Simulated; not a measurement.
An input:

```yaml
crystal:
  lattice:
    - [0.0, 2.0157371814, 2.0157371814]
    - [2.0157371814, 0.0, 2.0157371814]
    - [2.0157371814, 2.0157371814, 0.0]
  atoms:
    - { symbol: Re, position: [0.0, 0.0, 0.0] }
hamiltonian:
  xc: rpbe
  pseudopotentials:
    kind: paw
    paw:
      Re: "pseudopotentials/Re.paw"
basis:
  ecutwfc: 420
  fft_grid_basis: typed
kpoints:
  mp_grid: { grid: [15, 15, 15], shift: [0, 0, 0] }
magnetization:
  spin_polarized: false
scf:
  occupations: { method: fermi_dirac, width: 0.1 }
  lower_state_search: "off"
output:
  stress: true
```

Terminal output

```
Engine: dft, x86_64-unknown-linux-gnu
Pseudopotentials: kind: paw
Pseudopotential: Re, paw, valence charge 15, recommended cutoff 420 eV (normal) 
Functional definition: RPBE
  parameter kappa = 0.804
  parameter beta = 0.06672455060314922
  exchange = rpbe_x(kappa = kappa, mu = beta*pi^2/3)
  correlation = pbe_c(beta = beta)
Crystal: 1 atoms, lattice volume = 16.381 Å³
Basis set: ecut = 420 eV, 331 PW (Γ)
Bands: 12, of which v1, the nominal top of the filled ones, is band 8 counted from 1 (7 counted from 0)
Symmetry: 48 space group operations
Space group: Fm-3m (ITA 225), of the structure as read, at distance tolerance 2.5e-5 Å
k-points: 120 of 3375
Non-local potential: Re, projectors of the file, l = 0: 3, l = 1: 2, l = 2: 2, l = 3: 1
PAW form: soft (Blöchl's): semilocal exchange-correlation on the pseudo side does not see the compensation charge
PAW frozen core: Re, regenerated for the run's functional, and the local potential with it (the file was generated under x = pbe(κ = 0.804, μ = 0.2195149727645171), c = pbe(β = 0.06672455060314922))
PAW one-centre angular grid: Re, 590 points (default); XC on 64 Gauss nodes
Initial density: superposition of atomic densities (neutral atoms: chi_scale 0, normalization atom), corrected by the library's trained network
Initial wavefunctions: pseudopotential atomic-orbital guess
Functional: x = rpbe, c = pbe(β = 0.06672455060314922)
SCF iter   1: F=—  HF=-10880.870801 eV  |F-HF|=—  |Δ(HF+E_count)|=         —  Δρ=6.69e-3  dr2=1.90e-3  ethr=1.77e-3  ⟨swp⟩=5.0  Hψ=7401  notcnv=0
SCF iter   2: F=—  HF=-10880.871668 eV  |F-HF|=—  |Δ(HF+E_count)|=   8.67e-4  Δρ=3.34e-3  dr2=4.17e-4  ethr=1.27e-5  ⟨swp⟩=1.8  Hψ=2659  notcnv=0
SCF iter   3: F=—  HF=-10880.872010 eV  |F-HF|=—  |Δ(HF+E_count)|=   3.42e-4  Δρ=4.84e-4  dr2=1.72e-5  ethr=2.78e-6  ⟨swp⟩=2.0  Hψ=1861  notcnv=0
SCF iter   4: F=—  HF=-10880.872009 eV  |F-HF|=—  |Δ(HF+E_count)|=   1.70e-6  Δρ=6.76e-5  dr2=2.18e-7  ethr=1.15e-7  ⟨swp⟩=2.9  Hψ=2247  notcnv=0
SCF iter   5: F=—  HF=-10880.872009 eV  |F-HF|=—  |Δ(HF+E_count)|=   2.97e-8  Δρ=4.83e-5  dr2=1.44e-7  ethr=1.45e-9  ⟨swp⟩=2.0  Hψ=2354  notcnv=0
SCF iter   6: F=-10880.872009 eV  HF=-10880.872009 eV  |F-HF|=1.21e-8  |Δ(HF+E_count)|=   5.19e-8  Δρ=1.75e-5  dr2=1.89e-8  ethr=6.67e-10  ⟨swp⟩=3.6  Hψ=3870  notcnv=0
SCF 1 converged in 6 iterations: F = -10880.872009 eV  dr2 = 1.89e-8
SCF converged after 6 iterations
Free energy (F): -10880.872009 eV
Harris-Foulkes:  -10880.872009 eV  (|F-HF|=1.21e-8)
Internal energy: -10880.841234 eV  (E = F + TS)
E sigma→0 (E₀):  -10880.856621 eV
Entropy (-TS):   -0.030775 eV (-30.775 meV/atom)
Fermi energy:    21.449610 eV
--- Per-component energies (eV) ---
  E_band       = -111.185502
  E_kinetic    = 535.313535
  E_local      = -845.338700  (includes V_loc(G=0)·N_el)
  E_nonlocal   = 48.093581
  E_hartree    = 297.087547
  E_xc         = -402.436811
  E_vxc        = -301.167858  (∫ρ·V_xc dr)
  E_paw        = -8671.215242  (= ΣΔE_a)
  E_vpaw       = -142.258061  (= ΣTr[D̂ρ^β])
  E_aug_tail   = -0.000061  (compensation charges beyond the density's cutoff)
  E_ewald      = -1842.326908
  E_core_change = -0.018175  (= ΣΔE_core)
  E_smearing   = -0.030775  (= −TS)
  E_closure    = 0.000000  (closes the sum)
  Σ components = -10880.872009   (vs F -10880.872009, Δ=0.00e0)
--- Stress (GPa, compression-positive) ---
      -22.649494       0.000000       0.000000
        0.000000     -22.649494       0.000000
        0.000000      -0.000000     -22.649494
  P = ⅓ Tr σ = -22.6495 GPa (-226.495 kbar)
```

Cost: the RPBE equation of state behind this took 0.38 s (wall time) on 2 threads of AMD EPYC 9R45 (Zen 5). The host was shared, so the time is rough. The program was a development build.
